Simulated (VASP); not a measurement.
# Te2Mo in VASP: single point with r2SCAN

Aim: the single point of Te2Mo with r2SCAN.

Program: VASP 6.6.1. These are calculated values, not measurements. Logs are shortened: lines on timing, memory, paths and dates and some standing lists are left out, and cuts for length are marked.

### 1 The structure

The cell holds a slab with vacuum, 3 atoms: a = 3.530 Å, b = 3.530 Å, c = 30.998 Å, α = 90.00°, β = 90.00°, γ = 120.00°.

The cell was built by a generator and needn't be a form met in nature.

### 2 Single point, r2SCAN

POSCAR

```
Te2Mo
1.0
    3.5304964519      0.0000000000      0.0000000000
   -1.7652482259      3.0574996153      0.0000000000
    0.0000000000      0.0000000000     30.9977795776
Mo Te
1 2
Direct
    0.0000000000      0.0000000000      0.2903433769
    0.3333333333      0.6666666667      0.3493060012
    0.6666666667      0.3333333333      0.2313807527
```

INCAR.step1

```
PREC = Accurate
ENCUT = 520
ISMEAR = -1
SIGMA = 0.02
LREAL = False
LASPH = True
NELM = 100
LDIPOL = True
IDIPOL = 3
DIPOL = 0.5 0.5 0.290
NBANDS = 20
GGA = PE
ALGO = Normal
EDIFF = 1E-4
LWAVE = True
LCHARG = False
```

INCAR.step2

```
PREC = Accurate
ENCUT = 520
EDIFF = 1E-7
ISMEAR = -1
SIGMA = 0.02
LREAL = False
LASPH = True
NELM = 100
ALGO = Normal
ISIF = 2
LWAVE = False
LCHARG = True
LDIPOL = True
IDIPOL = 3
DIPOL = 0.5 0.5 0.290
METAGGA = R2SCAN
LMIXTAU = True
LELF = True
LVHAR = True
LVACPOTAV = True
NBANDS = 20
ISTART = 1
```

KPOINTS

```
Automatic mesh
0
Gamma
  6 6 1
```

Potentials or basis: VASP PAW PBE potentials, release 64 (Mo_sv, Te).

The run is started by

```bash
$ cat potpaw_PBE.64/Mo_sv/POTCAR potpaw_PBE.64/Te/POTCAR > POTCAR
$ cp INCAR.step1 INCAR
$ mpirun -np 1 vasp_std > vasp.out
$ cp INCAR.step2 INCAR
$ mpirun -np 1 vasp_std > vasp.out
```

OUTCAR:

```text
PREC = Accurate
   ENCUT = 520
   EDIFF = 1E-7
   ISMEAR = -1
   LREAL = False
   LASPH = True
   NELM = 100
   ISIF = 2
   METAGGA = R2SCAN
   ISTART = 1

 ion  position               nearest neighbor table
   1  0.000  0.000  0.290-   3 2.74   3 2.74   3 2.74   2 2.74   2 2.74   2 2.74
   2  0.333  0.667  0.349-   1 2.74   1 2.74   1 2.74
   3  0.667  0.333  0.231-   1 2.74   1 2.74   1 2.74

  LATTYP: Found a hexagonal cell.
 ALAT       =     3.5304964519
 C/A-ratio  =     8.7800058717

  Lattice vectors:

 A1 = (   3.5304964519,   0.0000000000,   0.0000000000)
 A2 = (  -1.7652482259,   3.0574996153,   0.0000000000)
 A3 = (   0.0000000000,   0.0000000000,  30.9977795776)

Analysis of symmetry for initial positions (statically):
=====================================================================
 Subroutine PRICEL returns:
 Original cell was already a primitive cell.

 Routine SETGRP: Setting up the symmetry group for a
 hexagonal supercell.

 Subroutine GETGRP returns: Found 12 space group operations
 (whereof  6 operations were pure point group operations)
 out of a pool of 24 trial point group operations.

The static configuration has the point symmetry C_3v.
 The point group associated with its full space group is D_3d.

Analysis of symmetry for dynamics (positions and initial velocities):
=====================================================================
 Subroutine PRICEL returns:
 Original cell was already a primitive cell.

 Routine SETGRP: Setting up the symmetry group for a
 hexagonal supercell.

 Subroutine GETGRP returns: Found 12 space group operations
 (whereof  6 operations were pure point group operations)
 out of a pool of 24 trial point group operations.

The dynamic configuration has the point symmetry C_3v.
 The point group associated with its full space group is D_3d.

 Subroutine INISYM returns: Found 12 space group operations
 (whereof  6 operations are pure point group operations),
 and found     1 'primitive' translations

----------------------------------------------------------------------------------------

                                     Primitive cell

  volume of cell :     334.6053

  direct lattice vectors                    reciprocal lattice vectors
     3.530496452  0.000000000  0.000000000     0.283246284  0.163532318  0.000000000
    -1.765248226  3.057499615  0.000000000     0.000000000  0.327064636  0.000000000
     0.000000000  0.000000000 30.997779578     0.000000000  0.000000000  0.032260375

  length of vectors
     3.530496452  3.530496452 30.997779578     0.327064636  0.327064636  0.032260375

  position of ions in fractional coordinates (direct lattice)
     0.000000000  0.000000000  0.290343377
     0.333333333  0.666666667  0.349306001
     0.666666667  0.333333333  0.231380753

  ion indices of the primitive-cell ions
   primitive index   ion index
                 1           1
                 2           2
                 3           3

----------------------------------------------------------------------------------------

 KPOINTS: Automatic mesh

Automatic generation of k-mesh.
 Grid dimensions read from file:
 generate k-points for:    6    6    1

 Generating k-lattice:

  Cartesian coordinates                     Fractional coordinates (reciprocal lattice)
     0.047207714  0.027255386  0.000000000     0.166666667 -0.000000000  0.000000000
     0.000000000  0.054510773  0.000000000     0.000000000  0.166666667  0.000000000
     0.000000000  0.000000000  0.032260375     0.000000000  0.000000000  1.000000000

  Length of vectors
     0.054510773  0.054510773  0.032260375

  Shift w.r.t. Gamma in fractional coordinates (k-lattice)
     0.000000000  0.000000000  0.000000000

 Subroutine IBZKPT returns following result:
 ===========================================

 Found      7 irreducible k-points:

 Following reciprocal coordinates:
            Coordinates               Weight
  0.000000  0.000000  0.000000      1.000000
  0.166667 -0.000000  0.000000      6.000000
  0.333333  0.000000  0.000000      6.000000
  0.500000 -0.000000  0.000000      3.000000
  0.166667  0.166667  0.000000      6.000000
  0.333333  0.166667  0.000000     12.000000
  0.333333  0.333333  0.000000      2.000000
   k-points           NKPTS =      7   k-points in BZ     NKDIM =      7   number of bands    NBANDS=     20
   number of dos      NEDOS =    301   number of ions     NIONS =      3
   total plane-waves  NPLWV = 188160
   dimension x,y,z NGX =    28 NGY =   28 NGZ =  240
   dimension x,y,z NGXF=    56 NGYF=   56 NGZF=  480
   ions per type =               1   2
   NGX,Y,Z   is equivalent  to a cutoff of  13.18, 13.18, 12.87 a.u.
   NGXF,Y,Z  is equivalent  to a cutoff of  26.37, 26.37, 25.74 a.u.
 SYSTEM =  unknown system
   PREC   = accura    normal or accurate (medium, high low for compatibility)
   ISTART =      1    job   : 0-new  1-cont  2-samecut
   ICHARG =      0    charge: 1-file 2-atom 10-const
   ISPIN  =      1    spin polarized calculation?
   LNONCOLLINEAR =      F non collinear calculations
   LSORBIT =      F    spin-orbit coupling
   LASPH  =      T    aspherical Exc in radial PAW
   ENCUT  =  520.0 eV  38.22 Ry    6.18 a.u.   6.56  6.56 57.64*2*pi/ulx,y,z
   NELM   =    100;   NELMIN=  2; NELMDL=  0     # of ELM steps
   EDIFF  = 0.1E-06   stopping-criterion for ELM
   LREAL  =      F    real-space projection
   EDIFFG = 0.1E-05   stopping-criterion for IOM
   NSW    =      0    number of steps for IOM
   IBRION =     -1    ionic relax: 0-MD 1-quasi-New 2-CG
   NFREE  =      0    steps in history (QN), initial steepest desc. (CG)
   ISIF   =      2    stress and relaxation
   ISYM   =      2    0-nonsym 1-usesym 2-fastsym
   POTIM  = 0.5000    time-step for ionic-motion
   TEBEG  =    0.0;   TEEND  =   0.0 temperature during run
   PSTRESS=    0.0 pullay stress
   NELECT =      26.0000    total number of electrons
   NUPDOWN=      -1.0000    fix difference up-down
   EMIN   =  10.00;   EMAX   =-10.00  energy-range for DOS
   EFERMI =   0.00;   METHOD = LEGACY
   ISMEAR =    -1;   SIGMA  =   0.02  broadening in eV -4-tet -1-fermi 0-gaus
   EFERMI_NEDOS =   21; number of points for ismear=-14 and -15
   IALGO  =     38    algorithm
   IMIX   =      4    mixing-type and parameters
     AMIX     =   0.40;   BMIX     =  1.00
     AMIX_MAG =   1.60;   BMIX_MAG =  1.00
  volume/ion in A,a.u.               =     111.54       752.68
  Fermi-wavevector in a.u.,A,eV,Ry     =   0.698589  1.320142  6.640003  0.488026
  Thomas-Fermi vector in A             =   1.782234
   LORBIT       =      0    0 simple, 1 ext, 2 COOP (PROOUT), +10 PAW based schemes
   METAGGA = R2SCAN    functional components
   LHFCALC =     F    Hartree Fock is set to
   AEXX    =    0.0000 exact exchange contribution
   IVDW    =     0    specifies the selected vdW correction
   LEPSILON=     F    determine dielectric tensor
   LRPA    =     F    only Hartree local field effects (RPA)
 non-spin polarized calculation
  energy-cutoff  :      520.00
  volume of cell :      334.61
 maximum number of plane-waves:      9115
 NGX is ok and might be reduce to    28
   NGX = 13   NGY = 13   NGZ =115

 dipolmoment           0.000000      0.000000     -0.000000 electrons x Angstroem

 number of electron      25.9999999 magnetization

 dipolmoment           0.000000      0.000000      0.000000 electrons x Angstroem

 Free energy of the ion-electron system (eV)
  ---------------------------------------------------
  ext. energy  EPLUGINS =         0.00000000
  ---------------------------------------------------
  free energy    TOTEN  =       -77.20647080 eV

  energy without entropy =      -77.20266241  energy(sigma->0) =      -77.20456660

 E-fermi :  -1.2273     XC(G=0):  -2.7525

 val. band max:       -1.9010844425   @ k =   0.3333   0.1667   0.0000
 cond. band min:      -1.2244792441   @ k =   0.3333   0.3333   0.0000
 fundamental gap:      0.6766051984
 Fermi energy:        -1.2272660967

 k-point     1 :       0.0000    0.0000    0.0000
  band No.  band energies     occupation
      1     -64.8030      2.00000
      2     -38.1799      2.00000
      3     -38.1488      2.00000
      4     -38.1488      2.00000
      5     -15.2659      2.00000
      6     -14.3675      2.00000
      7      -7.2886      2.00000
      8      -4.2622      2.00000
      9      -4.1902      2.00000
     10      -4.1902      2.00000
     11      -2.6635      2.00000
     12      -2.3552      2.00000
     13      -2.3552      2.00000
     14      -0.1786      0.00000
     15      -0.1786      0.00000
     16       2.2490      0.00000
     17       2.2490      0.00000
     18       2.6019      0.00000
     19       2.7924      0.00000
     20       3.0299      0.00000

 k-point     2 :       0.1667   -0.0000    0.0000
  band No.  band energies     occupation
      1     -64.8004      2.00000
      2     -38.1826      2.00000
      3     -38.1722      2.00000
      4     -38.1568      2.00000
      5     -14.8523      2.00000
      6     -14.1076      2.00000
      7      -6.8148      2.00000
      8      -5.3978      2.00000
      9      -4.0937      2.00000
     10      -3.8351      2.00000
     11      -3.2927      2.00000
     12      -2.7336      2.00000
     13      -2.6202      2.00000
     14      -0.8716      0.00000
     15      -0.1217      0.00000
     16       0.7408      0.00000
     17       1.8020      0.00000
     18       3.0626      0.00000
     19       3.2706      0.00000
     20       3.4782      0.00000

 k-point     3 :       0.3333    0.0000    0.0000
  band No.  band energies     occupation
      1     -64.7952      2.00000
      2     -38.2493      2.00000
      3     -38.1726      2.00000
      4     -38.1570      2.00000
      5     -13.8112      2.00000
      6     -13.4443      2.00000
      7      -6.5958      2.00000
      8      -6.2947      2.00000
      9      -5.6269      2.00000
     10      -4.3738      2.00000
     11      -4.0046      2.00000
     12      -3.1457      2.00000
     13      -2.5913      2.00000
     14      -0.7737      0.00000
     15      -0.5941      0.00000
     16       1.0432      0.00000
     17       1.6498      0.00000
     18       3.8709      0.00000
     19       4.0836      0.00000
     20       4.4169      0.00000

 k-point     4 :       0.5000   -0.0000    0.0000
  band No.  band energies     occupation
      1     -64.7926      2.00000
      2     -38.2823      2.00000
      3     -38.1804      2.00000
      4     -38.1494      2.00000
      5     -13.2265      2.00000
      6     -12.8093      2.00000
      7      -7.9972      2.00000
      8      -6.7831      2.00000
      9      -5.4917      2.00000
     10      -4.6222      2.00000
     11      -4.0292      2.00000
     12      -3.3622      2.00000
     13      -2.3129      2.00000
     14      -0.8273      0.00000
     15      -0.3241      0.00000
     16       1.6137      0.00000
     17       1.6537      0.00000
     18       3.0339      0.00000
     19       3.5873      0.00000
     20       4.2074      0.00000

 k-point     5 :       0.1667    0.1667    0.0000
  band No.  band energies     occupation
      1     -64.7965      2.00000
      2     -38.2262      2.00000
      3     -38.1753      2.00000
      4     -38.1606      2.00000
      5     -14.1041      2.00000
      6     -13.6503      2.00000
      7      -6.0572      2.00000
      8      -5.9874      2.00000
      9      -5.4482      2.00000
     10      -4.4163      2.00000
     11      -4.1051      2.00000
     12      -3.2438      2.00000
     13      -2.2159      2.00000
     14      -1.1524      0.04627
     15      -0.5639      0.00000
     16       0.4094      0.00000
     17       1.3606      0.00000
     18       3.8757      0.00000
     19       4.1603      0.00000
     20       4.3595      0.00000

 k-point     6 :       0.3333    0.1667    0.0000
  band No.  band energies     occupation
      1     -64.7926      2.00000
      2     -38.2651      2.00000
      3     -38.1978      2.00000
      4     -38.1494      2.00000
      5     -13.1627      2.00000
      6     -12.9586      2.00000
      7      -7.2977      2.00000
      8      -6.5684      2.00000
      9      -5.2576      2.00000
     10      -5.0539      2.00000
     11      -4.6265      2.00000
     12      -4.1355      2.00000
     13      -1.9011      2.00000
     14      -1.0218      0.00007
     15      -0.3802      0.00000
     16       0.3016      0.00000
     17       1.7762      0.00000
     18       3.7032      0.00000
     19       4.3723      0.00000
     20       5.2292      0.00000

 k-point     7 :       0.3333    0.3333    0.0000
  band No.  band energies     occupation
      1     -64.7913      2.00000
      2     -38.2418      2.00000
      3     -38.2418      2.00000
      4     -38.1457      2.00000
      5     -12.7378      2.00000
      6     -12.7378      2.00000
      7      -6.7664      2.00000
      8      -6.5445      2.00000
      9      -6.5445      2.00000
     10      -5.3145      2.00000
     11      -4.7399      2.00000
     12      -4.7399      2.00000
     13      -1.2245      0.93044
     14      -1.2245      0.93034
     15      -0.8726      0.00000
     16       1.0413      0.00000
     17       1.0413      0.00000
     18       3.3148      0.00000
     19       5.2256      0.00000
     20       5.2257      0.00000

------------------------ aborting loop because EDIFF is reached ----------------------------------------

 vacuum level on the upper side and lower side of the slab       (xc-potential included)        -0.012        -0.012

  FORCE on cell =-STRESS in cart. coord.  units (eV):
  Direction    XX          YY          ZZ          XY          YZ          ZX
  --------------------------------------------------------------------------------------
  -------------------------------------------------------------------------------------
  Total       -0.0900204     -0.0900204      0.3165128     -0.0000000      0.0000000      0.0000000
  in kB       -0.4310411     -0.4310411      1.5155460     -0.0000000      0.0000000      0.0000000
  external PRESSURE =       0.2178212 kB  Pullay stress =       0.0000000 kB

 VOLUME and BASIS-vectors are now :
 -----------------------------------------------------------------------------
  energy-cutoff  :      520.00
  volume of cell :      334.61
      direct lattice vectors                 reciprocal lattice vectors
     3.530496452  0.000000000  0.000000000     0.283246284  0.163532318  0.000000000
    -1.765248226  3.057499615  0.000000000     0.000000000  0.327064636  0.000000000
     0.000000000  0.000000000 30.997779578     0.000000000  0.000000000  0.032260375

 POSITION                                       TOTAL-FORCE (eV/Angst)
 -----------------------------------------------------------------------------------
      0.00000      0.00000      9.00000        -0.000000      0.000000      0.000000
     -0.00000      2.03833     10.82771        -0.000000      0.000000      0.089248
      1.76525      1.01917      7.17229         0.000000     -0.000000     -0.089248
 -----------------------------------------------------------------------------------
    total drift:                                0.000001     -0.000000     -0.000034

  FREE ENERGIE OF THE ION-ELECTRON SYSTEM (eV)
  ---------------------------------------------------
  free  energy   TOTEN  =       -77.2064707989 eV

  energy  without entropy=      -77.2026624100  energy(sigma->0) =      -77.20456660

 vacuum level on the upper side and lower side of the slab         2.902         2.902
```

It took 8.9 min on 1 thread of Intel Xeon Platinum 8375C at 2.90GHz (Ice Lake), shared host; peak memory 0.5 GiB.

What came out:

```yaml
Free_energy: -77.2065 eV
Largest_force: 0.089 eV/Å
Band_gap_on_the_k_mesh: none (metal or under the smearing width)
Work_function_of_the_upper_face: 4.13 eV
Work_function_of_the_lower_face: 4.13 eV
```

Forces in eV/Å, atoms in the order of the input:
```
Mo   0.000  0.000  0.000
Te   0.000  0.000  0.089
Te   0.000  0.000 -0.089
```

Caveat: the PAW data sets were made with another functional, which shifts forces and pressure a little. Spin-orbit coupling is left out, which matters for the levels of Te.
